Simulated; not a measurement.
## Relaxation: Al$_{2}$ZnSe$_{4}$

The input file (plane waves):

```yaml
crystal:
  lattice:
    - [0.0, 5.604388, 0.0]
    - [5.604388, 0.0, 0.0]
    - [2.802194, 2.802194, -5.207488]
  atoms:
    - { symbol: Se, position: [0.405, 0.405, 0.73] }
    - { symbol: Se, position: [0.595, 0.135, 0.27] }
    - { symbol: Se, position: [0.865, 0.865, 0.73] }
    - { symbol: Se, position: [0.135, 0.595, 0.27] }
    - { symbol: Al, position: [0.75, 0.25, 0.5] }
    - { symbol: Al, position: [0.5, 0.5, 0.0] }
    - { symbol: Zn, position: [0.0, 0.0, 0.0] }
  symmetry: { tolerance: 0.0003 }
kpoints:
  mp_grid: { grid: [5, 5, 5], shift: [0, 0, 0] }
magnetization:
  spin_polarized: false
scf:
  occupations: { method: fermi_dirac, width: 0.0376 }
  lower_state_search: "off"
hamiltonian:
  pseudopotentials: { kind: paw }
  xc: pbe
basis:
  ecutwfc: 420
  fft_grid_basis: typed
relax:
  max_steps: 80
  cell: { p_target: 0.0 }
  f_tol: 0.03
output:
  forces: true
  stress: true
  eigenvalues: true
  bader: true
  populations: true
  elf: true
  write_potential: true
  volumetric_format: npy
  dos:
    e_range: [-12, 8]
    de: 0.05
    projected: { site_lists: { Al: [Al], Se: [Se], Zn: [Zn] } }
checkpoint:
  read: saved_state
```

Run with:

```bash
dft run input.yaml --threads 2 --pin off --max-ram 3584MiB --backend cpu --events-out ev --progress --plain --runs-dir out
```

Origin of the cell: a known structure type with other elements, at an estimated volume, so it need not be a known compound.

The saved state is a converged single point of the same cell.

Steps («new basis» is an SCF on plane waves selected anew at the same cell):

| step | ΔF (meV/atom) | max force component (eV/Å) | P (GPa) | volume (Å³) | SCF iterations | step was |
| --- | --- | --- | --- | --- | --- | --- |
| 1 | 0.0 | 1.444 | 6.23 | 163.56 | 6 | accepted |
| 2 | -73.4 | 0.317 | 1.08 | 173.68 | 7 | accepted |
| 3 | -78.9 | 0.030 | 0.25 | 172.72 | 7 | accepted |
| 4 | -79.1 | 0.004 | -0.02 | 173.91 | 5 | accepted |
| 5 | -79.1 | 0.003 | -0.02 | 173.88 | 6 | accepted |
| 6 | -79.5 | 0.003 | -0.01 | 173.88 | 8 | new basis |

Step 1, with forces in eV/Å:

```xyz
7
Lattice="0.000 5.604 0.000 5.604 0.000 0.000 2.802 2.802 -5.207" Properties=species:S:1:pos:R:3:forces:R:3 pbc="T T T" step=1
Se    4.315    4.315   -3.801   -0.325   -1.444    0.011
Se    1.513    4.091   -1.406   -1.444    0.325   -0.011
Se    6.893    6.893   -3.801    0.325    1.444    0.011
Se    4.091    1.513   -1.406    1.444   -0.325   -0.011
Al    2.802    5.604   -2.604    0.000    0.000    0.000
Al    2.802    2.802    0.000    0.000    0.000    0.000
Zn    0.000    0.000    0.000    0.000    0.000    0.000
```

Step 2, with forces in eV/Å:

```xyz
7
Lattice="0.000 5.677 0.000 5.677 0.000 0.000 2.839 2.839 -5.389" Properties=species:S:1:pos:R:3:forces:R:3 pbc="T T T" step=2
Se    4.317    4.295   -3.984   -0.036   -0.317    0.129
Se    1.457    4.199   -1.405   -0.317    0.036   -0.129
Se    7.037    7.059   -3.984    0.036    0.317    0.129
Se    4.220    1.479   -1.405    0.317   -0.036   -0.129
Al    2.839    5.677   -2.694    0.000    0.000    0.000
Al    2.839    2.839    0.000    0.000    0.000    0.000
Zn    0.000    0.000    0.000    0.000    0.000    0.000
```

Step 3, with forces in eV/Å:

```xyz
7
Lattice="0.000 5.633 0.000 5.633 0.000 0.000 2.817 2.817 -5.443" Properties=species:S:1:pos:R:3:forces:R:3 pbc="T T T" step=3
Se    4.300    4.214   -3.998    0.002   -0.017   -0.030
Se    1.397    4.150   -1.445   -0.017   -0.002    0.030
Se    6.967    7.053   -3.998   -0.002    0.017   -0.030
Se    4.236    1.483   -1.445    0.017    0.002    0.030
Al    2.817    5.633   -2.721    0.000    0.000    0.000
Al    2.817    2.817    0.000    0.000    0.000    0.000
Zn    0.000    0.000    0.000    0.000    0.000    0.000
```

Step 6, with forces in eV/Å:

```xyz
7
Lattice="0.000 5.629 0.000 5.629 0.000 0.000 2.815 2.815 -5.487" Properties=species:S:1:pos:R:3:forces:R:3 pbc="T T T" step=6
Se    4.293    4.212   -4.038    0.001    0.003   -0.002
Se    1.398    4.151   -1.449    0.003   -0.001    0.002
Se    6.965    7.047   -4.038   -0.001   -0.003   -0.002
Se    4.232    1.479   -1.449   -0.003    0.001    0.002
Al    2.815    5.629   -2.743    0.000    0.000    0.000
Al    2.815    2.815    0.000    0.000    0.000    0.000
Zn    0.000    0.000    0.000    0.000    0.000    0.000
```

```yaml
Free_energy_lowered_by: 79.5 meV/atom
Volume_change: 6.31 %
Final_pressure: -0.01 GPa
Relaxation_steps_listed: 6
```

Caveats: the relaxation held the start's symmetry, so the end may be a saddle point.

The run took 110 s of wall time on 2 CPU thread(s) of a shared host, from a saved density.
